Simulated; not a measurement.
# LuP: a single-point run

Aim: a sound single-point run of LuP. The structure is shown as the input types it.

Program: an electronic-structure code. Level of theory: density functional or hybrid calculation with the settings of its input, plane waves (as first typed). These are calculated values, not measurements.

5 further runs of the same task are left out: 5 that didn't finish.

**1. The structure to begin with**

Symmetry: Fm-3m, No. 225, cubic system. The conventional cell has a = 5.520 Å, b = 5.520 Å, c = 5.520 Å, α = 90.00°, β = 90.00°, γ = 90.00°. Lu (site symmetry m-3m) is surrounded by 6 P at 2.76 Å. Around P (site symmetry m-3m) lie 6 Lu at 2.76 Å.

As a file:

```cif
data_structure
_symmetry_space_group_name_H-M 'Fm-3m'
_symmetry_Int_Tables_number 225
_cell_length_a 5.5199
_cell_length_b 5.5199
_cell_length_c 5.5199
_cell_angle_alpha 90.000
_cell_angle_beta 90.000
_cell_angle_gamma 90.000
_cell_volume 168.19
loop_
_atom_site_label
_atom_site_type_symbol
_atom_site_symmetry_multiplicity
_atom_site_Wyckoff_symbol
_atom_site_fract_x
_atom_site_fract_y
_atom_site_fract_z
_atom_site_occupancy
Lu1 Lu 4 a 0.00000 0.00000 0.00000 1
P1 P 4 b 0.50000 0.00000 0.00000 1
```

**2. The run**

The input, input.yaml:

```yaml
crystal:
  lattice:
    - [0.0, 2.7599572933, 2.7599572933]
    - [2.7599572933, 0.0, 2.7599572933]
    - [2.7599572933, 2.7599572933, 0.0]
  atoms:
    - { symbol: Lu, position: [0.0, 0.0, 0.0] }
    - { symbol: P, position: [0.5, 0.5, 0.5] }
kpoints:
  mp_grid: { grid: [6, 6, 6] }
hamiltonian:
  xc: pbe
scf:
  occupations: { method: fermi_dirac, width: 0.02 }
  n_extra_bands: 4
  max_iter: 74
output:
  forces: true
  stress: true
  eigenvalues: true
basis:
  ecutrho_ratio: 2
```

Command:

```
$ dft run input.yaml --threads 4 --pin off --max-ram 3686MiB --backend cpu --events-out ev --progress --plain --runs-dir out
```

What happens when this is run?

The run converged and reported no error, with warnings (cutoff below recommended). Its log warns: «basis.ecutrho_ratio = 2 (ecutrho = 840 eV) is below the records' recommended 1680 eV»

In the input, basis.ecutrho_ratio is 2. The density grid can't hold the products of the orbitals.

The test: delete basis.ecutrho_ratio (the default then holds).

Of two timed runs behind this (inputs of 2 atoms), the shorter took 0.36 s of wall time and the longer 0.49 s, on 4 threads of Arm Neoverse V2. For example: PBE single point, 0.36 s. The hosts were shared, and the program was a development build.
